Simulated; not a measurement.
Method: DFT PBE, scalar-relativistic, plane waves, PAW, and for the lanthanide a 4f-in-core norm-conserving potential. The screen uses 690 eV, coarse Γ-centred meshes (up to 0.6 Å⁻¹ on the start cell), Gaussian smearing of 0.2 eV, tolerances of 0.08 eV/Å and 0.8 GPa and 16 steps at most, with the symmetry of each start kept. No spin polarisation. Energies are free energies per atom, good to about 0.1 eV/atom between metallic cells, end volumes are rough, and groups of ends are read at 0.1 Å.

Two trial cells of Tb5O, not yet relaxed:

A.

```yaml
crystal:
  lattice:
    - [2.76367, 1.59561, 5.29225]
    - [-2.76367, 1.59561, 5.29225]
    - [0.00000, -3.19122, 5.29225]
  atoms:
    - { symbol: Tb, position: [0.00000, 0.00000, 0.50000] }
    - { symbol: Tb, position: [0.50000, 0.00000, 0.00000] }
    - { symbol: Tb, position: [0.00000, 0.50000, 0.00000] }
    - { symbol: Tb, position: [0.70582, 0.70582, 0.70582] }
    - { symbol: Tb, position: [0.29418, 0.29418, 0.29418] }
    - { symbol: O, position: [0.50000, 0.50000, 0.50000] }
```

B.

```yaml
crystal:
  lattice:
    - [4.97262, 0.00000, 0.00000]
    - [0.00000, 4.97262, 0.00000]
    - [0.00000, 0.00000, 6.57581]
  atoms:
    - { symbol: Tb, position: [0.00000, 0.50000, 0.29564] }
    - { symbol: Tb, position: [0.50000, 0.00000, 0.70436] }
    - { symbol: Tb, position: [0.00000, 0.50000, 0.70436] }
    - { symbol: Tb, position: [0.50000, 0.00000, 0.29564] }
    - { symbol: Tb, position: [0.50000, 0.50000, 0.00000] }
    - { symbol: O, position: [0.50000, 0.50000, 0.50000] }
```

Question: Compare their energies before and after the relaxation.

Answer: As given, B is lower by 1.10 eV/atom. Relaxed, A is lower by 0.27 eV/atom, so the order turns round. A goes from R-3m at 23.3 Å³/atom to R-3m at 31.8 Å³/atom and gains 1.77 eV/atom. B goes from P4/mmm at 27.1 Å³/atom to P4/mmm at 28.7 Å³/atom and gains 0.40 eV/atom. The closest pair in A goes from Tb–Tb at 2.58 Å to Tb–O at 2.07 Å. The closest pair in B goes from Tb–Tb at 2.69 Å to Tb–O at 2.70 Å. At the end: counting Tb atoms around O (those within 1.25 times the shortest such distance or 1.15 times the sum of covalent radii), A has O 2 and B has O 8. The lowest end among all the guesses of this search lies 0.28 eV/atom under the better of the two.

The lanthanide is trivalent by construction, without f bands, f moments or other valences.

Of two of the runs behind this (PBE cell relaxation; inputs of 6 atoms), the shorter took 59 s of wall time and the longer 90 s, on one thread of Intel Xeon Platinum 8375C (Ice Lake). Launch command: `dft run input.yaml --threads 1 --pin off --max-ram 2816MiB --backend cpu --events-out ev --progress --plain --runs-dir out`. The hosts were shared with other jobs. The program was a development build.
